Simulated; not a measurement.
Mo started on a Sr site in rocksalt SrO, 64 atoms, charge +1

All numbers come from an electronic-structure code (PAW, plane waves, no spin–orbit coupling) at the single k point (¼, ¼, ¼) without its symmetry partners. The atoms were relaxed with PBEsol in a fixed cell; other functionals are single points on those atoms unless said otherwise. The valence top and gap of the host come from its small cell on a dense mesh, with the band extrema sought between the mesh points, lined up by the mean potential, PBEsol gap 3.20 eV, HSE06 gap 4.79 eV, r²SCAN gap 3.79 eV. The charge correction uses an assumed dielectric constant of 14.5.

Cell: a = 10.245 Å, b = 10.245 Å, c = 10.245 Å, α = 90.00°, β = 90.00°, γ = 90.00°.

Nearest atoms after relaxation, from the placed atom (for vacancies from the middle of the vacant sites): O at 2.24 Å, O at 2.24 Å, O at 2.24 Å, O at 2.25 Å, O at 2.25 Å, O at 2.25 Å, Sr at 3.57 Å, Sr at 3.57 Å.

Chemical potentials μ are those of reference phases of the elements at zero temperature by the same functional (the usual solids, diamond for C, grey Sn, and the molecules H2, N2, O2, F2, Cl2, Br2 and S8).

| functional | E(defect) − E(host) − Σ nμ + q·E_VBM (eV) | monopole (eV) | alignment (eV) | formation energy at E_F = VBM (eV) | moment (μB) | wall time, shared host |
| --- | --- | --- | --- | --- | --- | --- |
| PBEsol | 2.60 | 0.14 | 0.22 | 2.96 | 3.0 | 6.7 s on NVIDIA GB200 (relaxation) |

**Question.** Estimate the formation energy and moment that HSE06 gives on these atoms.

**Answer.** 1.06 eV at E_F = VBM (0.71 eV before the monopole term 0.14 eV and the alignment 0.21 eV), moment 3.0 μB. r²SCAN gives 2.11 eV.

**Question.** How does the monopole term follow by hand for this cubic cell?

**Answer.** q²·α·e²/(4πε₀)/(2εL) with the Madelung constant α = 2.837 and e²/4πε₀ = 14.40 eV·Å: 1 × 2.837 × 14.40 / (2 × 14.5 × 10.245) = 0.14 eV.

HSE06 one-electron levels near the gap (the ten most localised at most), from the host's valence top, not corrected for the charge's images:

```
level (eV)  spin  filling  atoms sharing it  element of the atom with most weight
      1.82    up     1.00               2.4                                    Mo
      1.82    up     1.00               2.4                                    Mo
      1.82    up     1.00               2.4                                    Mo
      5.01  down     0.00              33.9                                spread
      5.01  down     0.00              34.0                                spread
      5.01  down     0.00              34.1                                spread
```

r²SCAN one-electron levels near the gap (the ten most localised at most), from the host's valence top, not corrected for the charge's images:

| level (eV) | spin | filling | atoms sharing it | element of the atom with most weight |
| --- | --- | --- | --- | --- |
| 1.83 | up | 1.00 | 2.4 | Mo |
| 1.83 | up | 1.00 | 2.4 | Mo |
| 1.83 | up | 1.00 | 2.4 | Mo |
| 3.95 | down | 0.00 | 23.3 | spread |
| 3.95 | down | 0.00 | 23.3 | spread |
| 3.96 | down | 0.00 | 23.1 | spread |

All elements are taken at their own reference at once; growth conditions shift these energies, within the limits that competing phases set.

One k point and a cell of this size can leave errors of several tenths of an eV in such numbers.
